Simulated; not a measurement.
Level of theory: DFT PBE, scalar-relativistic, plane waves, PAW. All cells share a 420 eV cutoff and Γ-centred k meshes spaced at most about 0.3 Å⁻¹ (about 0.25 or finer for metals, 2π included). No spin polarisation.

These are static total energies at zero pressure.

Task: Order these relaxed structures of La2HfO2 by energy, lowest first, with the energy over the lowest of them.
A.

```cif
data_structure
_symmetry_space_group_name_H-M 'P-6m2'
_symmetry_Int_Tables_number 187
_cell_length_a 3.9724
_cell_length_b 3.9724
_cell_length_c 9.2087
_cell_angle_alpha 90.000
_cell_angle_beta 90.000
_cell_angle_gamma 120.000
_cell_volume 125.85
loop_
_atom_site_label
_atom_site_type_symbol
_atom_site_symmetry_multiplicity
_atom_site_Wyckoff_symbol
_atom_site_fract_x
_atom_site_fract_y
_atom_site_fract_z
_atom_site_occupancy
La1 La 2 i 0.66667 0.33333 0.70321 1
Hf1 Hf 1 a 0.00000 0.00000 0.00000 1
O1 O 2 g 0.00000 0.00000 0.77640 1
```

B.

```cif
data_structure
_symmetry_space_group_name_H-M 'P-3m1'
_symmetry_Int_Tables_number 164
_cell_length_a 3.9781
_cell_length_b 3.9781
_cell_length_c 9.1570
_cell_angle_alpha 90.000
_cell_angle_beta 90.000
_cell_angle_gamma 120.000
_cell_volume 125.50
loop_
_atom_site_label
_atom_site_type_symbol
_atom_site_symmetry_multiplicity
_atom_site_Wyckoff_symbol
_atom_site_fract_x
_atom_site_fract_y
_atom_site_fract_z
_atom_site_occupancy
La1 La 2 d 0.33333 0.66667 0.29788 1
Hf1 Hf 1 a 0.00000 0.00000 0.00000 1
O1 O 2 c 0.00000 0.00000 0.22476 1
```

Result: B (0 meV/atom), A (15 meV/atom). Forms: B P-3m1; A P-6m2. Counting O atoms around Hf and La (those within 1.25 times the shortest such distance or 1.15 times the sum of covalent radii): B has La 3, Hf 2; A has La 3, Hf 2. Both come from invented guesses. The lowest form computed isn't among them: it has space group Cmmm (No. 65), 22.9 Å³/atom and lies 49 meV/atom below the best shown.

The k mesh leaves some 4 meV/atom of noise in the energy of each metallic cell. These runs have no spin–orbit coupling, which can matter for Hf. Cells relaxed within their symmetry can be saddle points. Some types were kept out of the candidates beforehand, so the set may lack a known form.
